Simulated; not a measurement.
The base level is DFT PBE, scalar-relativistic, plane waves, PAW. All cells share a 420 eV cutoff and Γ-centred k meshes spaced about 0.3 Å⁻¹ or finer (0.25 for metals, 2π included). No spin polarisation.

Structures of Na₂ZnCu₄, relaxed with PBE:

A.

```
Na Zn Cu
1.0
     5.11718    0.00000    0.00000
    -2.55859    4.43161    0.00000
     0.00000    0.00000    5.03644
Na Zn Cu
2 1 4
Direct
  0.33333 0.66667 0.00000
  0.66667 0.33333 0.00000
  0.00000 0.00000 0.50000
  0.50000 0.00000 0.50000
  0.00000 0.50000 0.50000
  0.50000 0.50000 0.50000
  0.00000 0.00000 0.00000
```

B.

```
Na Zn Cu
1.0
     5.11942    0.00000    0.00000
    -2.55971    4.43355    0.00000
     0.00000    0.00000    5.00048
Na Zn Cu
2 1 4
Direct
  0.33333 0.66667 0.00000
  0.66667 0.33333 0.00000
  0.00000 0.00000 0.00000
  0.50000 0.00000 0.50000
  0.00000 0.50000 0.50000
  0.50000 0.50000 0.50000
  0.00000 0.00000 0.50000
```

With PBE the energies per atom relative to A are: B −10 meV.

Task: What do the differences become with r2SCAN (500 eV) at these PBE geometries?

Result: Two of them come within 10 meV/atom on cells that aren't relaxed at this level, so their order isn't resolved.

| cell | group | coarse PBE screen (meV/atom, to 10) | PBE, fine mesh (meV/atom) | r2SCAN at the PBE cell (meV/atom) | r2SCAN pressure (GPa) | gap PBE (eV) | gap r2SCAN (eV) |
| --- | --- | --- | --- | --- | --- | --- | --- |
| A | P6/mmm | 0 | 0 | 0 | -2.9 | 0.00 | 0.00 |
| B | P6/mmm | 0 | -10 | -8 | -3.0 | 0.00 | 0.00 |

Energies count from A, gaps are read on the mesh, and pressure is positive in compression.

Even the lowest cell shown lies +0.19 eV/atom against the elements' standard structures at this level. The k mesh leaves some 4 meV/atom of noise in the energy of each metallic cell. Cells relaxed within their symmetry can be saddle points.

Wall time of the runs with 7 atoms in the input, where recorded: r2SCAN single point (2 runs), 30 to 32 s each; PBE cell relaxation (2 runs), 42 to 44 s each. They ran on one thread of Arm Neoverse V2. Launch command: `dft run input.yaml --threads 1 --pin off --max-ram 2560MiB --backend cpu --events-out ev --progress --plain --runs-dir out`. Each time covers all that its run computed. The hosts were shared, and the program was a development build.
